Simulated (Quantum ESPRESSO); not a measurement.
The system is CuF2.

```
Cu F
1.0
     2.59395   -1.59014    0.00000
     2.59395    1.59014    0.00000
    -0.00255    0.00000    3.65801
Cu F
1 2
Direct
  0.00000 0.00000 0.00000
  0.68790 0.68790 0.28890
  0.31210 0.31210 0.71110
```

The cell comes from a database or a generator and needn't be the stable form of this composition.

Base run:

* Program: Quantum ESPRESSO 7.5
* Functional: revPBE
* Potentials or basis: unnamed-code NC SR PBE
* Cutoff: 1320 eV
* Density cutoff: 5279 eV
* k mesh: 7 × 7 × 5
* Occupations: gaussian, width 0.05 eV
* Spin: collinear spin, ferromagnetic start
* Starting moments: [1.0, 0.0, 0.0] μB
* Hubbard terms: Cu d U = 3 eV

Its results: band gap on the k mesh 0.92 eV, indirect (least direct gap 1.28 eV); pressure 14.2 GPa; net moment 1.00 μB per cell; site moments Cu +0.74; F +0.12 μB; largest force 1.573 eV/Å.

After a change of settings the same cell gave: band gap on the k mesh 0.86 eV, indirect (least direct gap 1.24 eV); pressure 8.9 GPa; net moment 1.00 μB per cell; site moments Cu +0.73; F +0.12 μB; largest force 1.623 eV/Å. Which change was it?
A. functional from revPBE to LDA
B. functional from revPBE to RPBE
C. functional from revPBE to PBE
D. functional from revPBE to PW91

D.

PW91 binds more tightly than revPBE, so the same cell stands under less pressure.

Caveats: the potentials were made for another functional, which shifts forces and pressure; an odd mesh through Γ misses points on the zone boundary, where band edges often lie; a cell with one magnetic atom can't hold antiferromagnetic order, which such compounds often take.

Timing: 6 timed runs behind this (inputs of 3 atoms) needed 2.8 to 3.1 min of wall time each (median 2.8 min), on 2 MPI ranks of Arm Neoverse N1. Of these: PBE+U single point, 2.8 min; revPBE+U single point, 2.8 min; RPBE+U single point, 2.8 min; LDA+U single point, 2.8 min; PW91+U single point, 3.1 min. The times give a sense of scale, and aren't a controlled comparison. The hosts were shared with other jobs, which can slow a run.
